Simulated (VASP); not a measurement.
# Si (Cmmm) in VASP: further runs, part 2 of 2

VASP 6.6.1. Earlier steps stand in the parts before.

### Step 3. Relaxation of cell and atoms, PBE

This run uses another cell than the first one, of 15.89 Å³/atom, 1.048 times its volume.

File INCAR:

```
SYSTEM = Si
PREC = Accurate ; ENCUT = 600
EDIFF = 1E-6 ; ISMEAR = 0
SIGMA = 0.1 ; LREAL = .FALSE.
LASPH = .TRUE. ; NELM = 80
ALGO = Fast ; ISIF = 3
LWAVE = .FALSE. ; LCHARG = .FALSE.
GGA = PE ; IBRION = 2
NSW = 90 ; EDIFFG = -0.04
```

File KPOINTS:

```
Automatic mesh
0
G
  8 8 8
  0 0 0
```

File POSCAR:

```
Si
1.0
    1.4435608958     -2.3268170645      0.0000000000
    1.4435608958      2.3268170645      0.0000000000
    0.0000000000      0.0000000000      2.3646245613
Si
1
Direct
    0.0000000000      0.0000000000      0.0000000000
```

Potentials or basis: VASP PAW PBE potentials, release 64 (Si).

Run with:

```
> cat potpaw_PBE.64/Si/POTCAR > POTCAR
> mpirun -np 1 vasp_std > vasp.out
```

OUTCAR:

```text
SYSTEM = Si
   PREC = Accurate
   ENCUT = 600
   EDIFF = 1E-6
   ISMEAR = 0
   LREAL = .FALSE.
   LASPH = .TRUE.
   NELM = 80
   ISIF = 3
   GGA = PE
   IBRION = 2
   NSW = 90
   EDIFFG = -0.04

 ion  position               nearest neighbor table
   1  0.000  0.000  0.000-

  LATTYP: Found a base centered orthorhombic cell.
 ALAT       =     2.8871217916
 B/A-ratio  =     1.6118593066
 C/A-ratio  =     0.8190248739

  Lattice vectors:

 A1 = (   1.4435608958,  -2.3268170645,   0.0000000000)
 A2 = (   1.4435608958,   2.3268170645,   0.0000000000)
 A3 = (   0.0000000000,   0.0000000000,   2.3646245613)

Analysis of symmetry for initial positions (statically):
=====================================================================
 Subroutine PRICEL returns:
[... 362 lines left out ...]

 val. band max:        9.0579054969   @ k =   0.5000   0.1250   0.5000
 cond. band min:       9.2366297113   @ k =   0.3750   0.2500   0.3750
 fundamental gap:      0.1787242144
 Fermi energy:         9.1498531116

 k-point     1 :       0.0000    0.0000    0.0000
  band No.  band energies     occupation
      1      -4.5709      2.00000
      2      16.9397      0.00000
      3      17.7391      0.00000
      4      18.8555      0.00000
      5      18.8753      0.00000
      6      21.2064      0.00000
[... 199 lines left out ...]
 k-point    24 :       0.2500   -0.0000    0.1250
  band No.  band energies     occupation
      1      -2.5249      2.00000
      2      10.2288      0.00000
      3      14.5533      0.00000
      4      15.7447      0.00000
      5      18.6222      0.00000
      6      25.6628      0.00000

 [... further k-points ...]

------------------------ aborting loop because EDIFF is reached ----------------------------------------

  FORCE on cell =-STRESS in cart. coord.  units (eV):
  Direction    XX          YY          ZZ          XY          YZ          ZX
  --------------------------------------------------------------------------------------
  -------------------------------------------------------------------------------------
  Total        0.0194519      0.0005598     -0.0232965      0.0000000      0.0000000      0.0000000
  in kB        2.0550312      0.0591374     -2.4611994      0.0000000      0.0000000      0.0000000
  external PRESSURE =      -0.1156769 kB  Pullay stress =       0.0000000 kB
[... 16 lines left out ...]
  FREE ENERGIE OF THE ION-ELECTRON SYSTEM (eV)
  ---------------------------------------------------
  free  energy   TOTEN  =        -5.1236095153 eV

  energy  without entropy=       -5.1223123752  energy(sigma->0) =       -5.12296095

 reached required accuracy - stopping structural energy minimisation
```

Run time: 28 s. Hardware: 1 thread of Intel Xeon Platinum 8488C (Sapphire Rapids), shared host; peak memory 0.14 GiB.

Results:

```yaml
Free_energy: -5.1236 eV
Relaxed_volume: 15.17 Å³/atom
Relaxed_cell: a = 2.671 Å, b = 2.671 Å, c = 2.456 Å, α = 90.00°, β = 90.00°, γ = 120.05°
Space_group_after_relaxing_to_0.05_Å: P6/mmm (No. 191)
Energy_gained_by_relaxing: 66.5 meV/atom
Ionic_steps: 13
Pressure_after_relaxing: 0.0 GPa
Band_gap_on_the_k_mesh: none (metal or under the smearing width)
```

The path:
```csv
step,energy change (eV),largest force (eV/Å),pressure (GPa),volume (Å³)
1,0.0000,0.0000,-2.14,15.89
2,-0.0415,0.0000,-1.08,15.38
3,-0.0422,0.0000,0.86,14.89
4,-0.0454,0.0000,0.16,15.05
5,-0.0469,0.0000,-0.54,15.22
6,-0.0516,0.0000,1.86,14.83
7,-0.0580,0.0000,0.25,15.02
8,-0.0580,0.0000,0.17,15.03
9,-0.0655,0.0000,0.62,15.05
10,-0.0656,0.0000,0.66,15.05
11,-0.0665,0.0000,-0.15,15.19
12,-0.0665,0.0000,-0.28,15.21
13,-0.0665,0.0000,-0.01,15.17
```

Final structure:
```yaml
crystal:
  lattice:
    - [1.33437, -2.31339, 0.00000]
    - [1.33437, 2.31339, 0.00000]
    - [0.00000, 0.00000, 2.45640]
  atoms:
    - { symbol: Si, position: [0.00000, 0.00000, 0.00000] }
```

### Step 4. Single point, PBE

This run uses another cell than the first one: it holds 2 atoms, not 1.

File INCAR:

```
ALGO     = Normal         # electronic algorithm
EDIFF    = 1E-6           # SCF threshold, eV
ENCUT    = 520            # plane-wave cutoff, eV
GGA      = PE             # functional
ISIF     = 2              # what is computed and relaxed
ISMEAR   = 0              # smearing method
LASPH    = T              # aspherical terms in the spheres
LCHARG   = T              # write CHGCAR
LELF     = T              # ELF
LREAL    = F              # projectors in reciprocal space
LVHAR    = T            
LWAVE    = F              # write WAVECAR
NBANDS   = 11             # bands
NELM     = 100            # most SCF steps
PREC     = Accurate       # precision mode
SIGMA    = 0.1            # smearing width, eV
```

File KPOINTS:

```
k-points
0
Gamma
  6 6 6
```

File POSCAR:

```
Si
1.0
    0.0000000000      2.7609208653      4.3818016922
    1.9366597999      0.0000000000      4.3818016922
    1.9366597999      2.7609208653      0.0000000000
Si
2
Direct
    0.0871000000      0.0871000000      0.9129000000
    0.9129000000      0.9129000000      0.0871000000
```

Run with:

```
> cat potpaw_PBE.64/Si/POTCAR > POTCAR
> mpirun -np 1 vasp_std > vasp.out
```

It took 15 s on 1 thread of Intel Xeon Platinum 8488C (Sapphire Rapids), shared host; peak memory 0.18 GiB.

Results (log left out):

| Property | Result |
| --- | --- |
| Free energy | 0.9140 eV |
| Pressure | 58.5 GPa |
| Largest force | 37.372 eV/Å |
| Band gap on the k mesh | none (metal or under the smearing width) |

Forces in eV/Å, atoms in the order of the input:
```
Si    0.000   0.000  37.372
Si    0.000   0.000 -37.372
```

Stress tensor (GPa, compression positive):
```
 -3.78   0.00   0.00
  0.00  -6.10   0.00
  0.00   0.00 185.32
```

Levels at points of the mesh, in eV from the Fermi level:
```csv
k point,band 2,band 3,band 4,band 5,band 6,band 7
"(0.00, 0.00, 0.00)",-2.76,-2.63,0.80,1.37,5.73,6.58
"(0.50, 0.00, 0.00)",-4.48,-2.62,-0.89,0.61,3.17,5.36
"(0.50, 0.50, 0.00)",-6.29,0.48,1.28,2.28,6.03,6.35
"(0.50, 0.00, 0.50)",-4.25,-1.23,-0.58,-0.36,3.05,3.19
"(0.00, 0.50, 0.50)",-3.67,-3.18,-1.68,0.01,2.82,3.88
```

Caveat: the pressure on the cell as given is tens of GPa; forces of over 1 eV/Å show positions far from the minimum, so gaps and moduli don't describe the material at rest.

### Step 5. Overview

| task | cell | k mesh | cutoff (eV) | gap on the mesh (eV) | pressure (GPa) |
| --- | --- | --- | --- | --- | --- |
| single point | Cmmm, 15.16 Å³/atom | 8 × 8 × 8 | 520 | none | 0.0 |
| relaxation of cell and atoms | relaxed | 8 × 8 × 8 | 600 | none | 0.0 |
| single point | Fmmm, 23.43 Å³/atom | 6 × 6 × 6 | 520 | none | 58.5 |

Alike in all rows: level PBE; potentials or basis VASP PAW PBE potentials, release 64 (Si); no spin polarisation; smearing gaussian 0.1 eV.

Caveats: the pressure on the cell as given is tens of GPa (some runs); forces of over 1 eV/Å show positions far from the minimum, so gaps and moduli don't describe the material at rest (some runs).

Total energies depend on the potentials used, so only differences within one code and one set of settings carry meaning.
